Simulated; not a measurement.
## Two-dimensional NaTe (begun as FeSe sheet, now flat)

A guessed layer is relaxed in its plane on PAW files, symmetry kept. The start:

```
Na Te
1.0
     4.80320    0.00000    0.00000
     0.00000    4.80320    0.00000
     0.00000    0.00000   22.00000
Na Te
2 2
Direct
  0.00000 0.00000 0.50000
  0.50000 0.50000 0.50000
  0.00000 0.50000 0.58291
  0.50000 0.00000 0.41709
```

Level of theory: DFT with r²SCAN, scalar-relativistic, in the program; a Γ-centred 6×6×1 k mesh, Fermi–Dirac smearing of 0.03 eV, no spin polarisation. LAPW: all electrons, basis error target 1 meV/atom; PAW: frozen-core files, cutoff 500 eV.

The relaxation takes a 7×7×1 mesh and no images along the normal. Single points take 16 Å of vacuum and a dipole correction. Whether the layer is stable against distortions or other structures wasn't tested.

Spin–orbit coupling is left out, which matters for the heavy atoms. The PAW files were made under PBE.

Question: What geometry does it relax to?

Answer: a = 6.030 Å, flat, shortest distance 3.015 Å. The cell:
```
Na Te
1.0
     6.02963    0.00000    0.00000
     0.00000    6.02963    0.00000
     0.00000    0.00000   16.00840
Na Te
2 2
Cartesian
  0.0000 0.0000 8.0042
  3.0148 3.0148 8.0042
  0.0000 3.0148 8.0000
  3.0148 0.0000 8.0084
```

Question: What are its gap and its levels against the vacuum?

Answer: LAPW: no gap, work function 5.57 eV. PAW: no gap, work function 5.57 eV.

Question: How does its energy compare with the elements (Na bcc, Te trigonal Te)?

Answer: It lies at -0.233 eV/atom by LAPW and -0.234 eV/atom by PAW. The functional lacks long-range dispersion, which matters for the layered or molecular reference states.

Question: What changes if relativity is switched off, at the same positions?

Answer: LAPW then gives: no gap, work function 5.63 eV.

Question: Both vectors of the plane are scaled by 0.92, heights and fractions held. What does LAPW give?

Answer: The energy rises by 126.3 meV/atom, the mean stress in the plane is 3.5 N/m (positive in compression), and the sheet is: no gap, work function 5.51 eV. Read as harmonic, ΔE/(A·ε²) = C11 + C12 ≈ 35 N/m with the atoms clamped, a rough figure, since a strain of this size isn't harmonic.

Time and hardware: 6 timed runs behind this (inputs of 4 atoms) needed 54 s to 8.4 min of wall time each (median 87 s), on 2 threads of Arm Neoverse V1. Launch command: `dft run input.yaml --threads 2 --pin off --max-ram 5120MiB --backend cpu --events-out ev --progress --plain --runs-dir out`. The hosts were shared, and the program was a development build.
